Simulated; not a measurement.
Which arrangement of a defect in β-Si3N4 is lowest?

Calculated with an electronic-structure code (density functional theory, PAW, plane waves); no spin–orbit coupling unless a column names it. Supercell Si18N23, charge −1, a = 7.625 Å, b = 7.625 Å, c = 8.731 Å, α = 90.00°, β = 90.00°, γ = 120.00°, the single k point (¼, ¼, ¼) without its symmetry partners. All starts hold the same atoms, so total energies compare directly. Each was relaxed with PBEsol in a fixed cell; other functionals are single points on PBEsol atoms.

Starts (places in fractions of the cell):
- start 1: a N vacancy at (0.333, 0.667, 0.417)
- start 2: a N vacancy at (0.700, 0.670, 0.417)

Q: Which start is likely to end lowest, and by about how much?

A: PBEsol: start 2, by 0.46 eV over the next; HSE06: start 2, by 0.48 eV over the next.

```csv
start,PBEsol energy above the lowest (eV),HSE06 energy above the lowest (eV),"moment (μB; PBEsol, HSE06)",nearest atoms at the end (Å)
start 1,0.46,0.48,0 (no spin),"Si 1.22, Si 1.68, Si 1.73, N 2.73"
start 2,0.00,0.00,0 (no spin),"Si 1.34, Si 1.67, Si 1.76, N 2.56"
```

The functionals agree on the lowest. By HSE06 the Boltzmann weight of the second against the lowest is about 0.004 at 1000 K, before site counts and vibrations. Two or more spare electrons ran without spin, so states with unpaired spins weren't tried; where they sit decides much of these differences.

Nearest atoms count from the first placed atom, else from the first vacant site. Each end is a point of small forces, not tested as a minimum, and a lower structure may exist that no start reached.
